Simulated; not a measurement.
Deforming CsH

```yaml
crystal:
  lattice:
    - [0.00000, 3.49978, 3.49978]
    - [3.49978, 0.00000, 3.49978]
    - [3.49978, 3.49978, 0.00000]
  atoms:
    - { symbol: Cs, position: [0.00000, 0.00000, 0.00000] }
    - { symbol: H, position: [0.25000, 0.25000, 0.25000] }
```

Atoms are numbered in the order listed.

The conventional cell has a = 7.000 Å, b = 7.000 Å, c = 7.000 Å, α = 90.00°, β = 90.00°, γ = 90.00°. Cs (atom 1) has 4 H at 3.03 Å as nearest neighbours. Around H (atom 2) lie 4 Cs at 3.03 Å.

The structure comes from a relaxation in the same program, started in the zincblende type, and has space group F-43m. Whether it is a known phase or the ground state wasn't checked.

Spin–orbit coupling is left out, though it moves levels of the heavy atoms by tenths of an eV or more.

All numbers below come from DFT, PBE, all-electron LAPW, scalar-relativistic.

The runs use a Γ-centred 11×11×11 k mesh, Fermi–Dirac smearing of 0.05 eV, basis error target 0.5 meV/atom, no spin polarisation.

The unchanged cell is at 0.00 GPa.

x, y and z are the Cartesian axes of the cell as listed; fractional coordinates follow a strain, and an engineering shear is twice the off-diagonal strain component.

Task: With this change (z strained by -4 % at fixed volume), what becomes of the energy and stress and gap?

Result: Energy change under 1 meV/atom; stress change (xx, yy, zz, yz, xz, xy) -0.03, -0.03, 0.02, 0.00, 0.00, 0.00 GPa, compression positive; gap on the k mesh 2.89 → 2.85 eV.

With equal xy, yz and zx engineering shear strains of +1.5 %: energy change under 1 meV/atom; stress change (xx, yy, zz, yz, xz, xy) 0.00, 0.00, 0.00, -0.08, -0.08, -0.08 GPa, compression positive; change of the force on H2 (-0.014, -0.014, -0.014) eV/Å; gap on the k mesh 2.89 → 2.89 eV.

Task: With this change (atom 1 (Cs) moved by (0.0000, 0.0000, 0.0300) Å), what becomes of the energy and stress and forces and gap?

Result: Energy change under 1 meV/atom; stress change (xx, yy, zz, yz, xz, xy) 0.00, 0.00, 0.00, 0.00, 0.00, 0.06 GPa, compression positive; change of the force on Cs1 (0.000, 0.000, -0.023) eV/Å; gap on the k mesh 2.89 → 2.89 eV.

Cost: 4 timed runs behind this (inputs of 2 atoms) needed 11 to 19 s of wall time each, on one thread of Intel Xeon 6975P-C (Granite Rapids) or Intel Xeon Platinum 8259CL (Skylake/Cascade Lake). Launch command: `dft run input.yaml --threads 1 --pin off --max-ram 2048MiB --backend cpu --events-out ev --progress --plain --runs-dir out`. The hosts were shared with other jobs. The program was a development build.
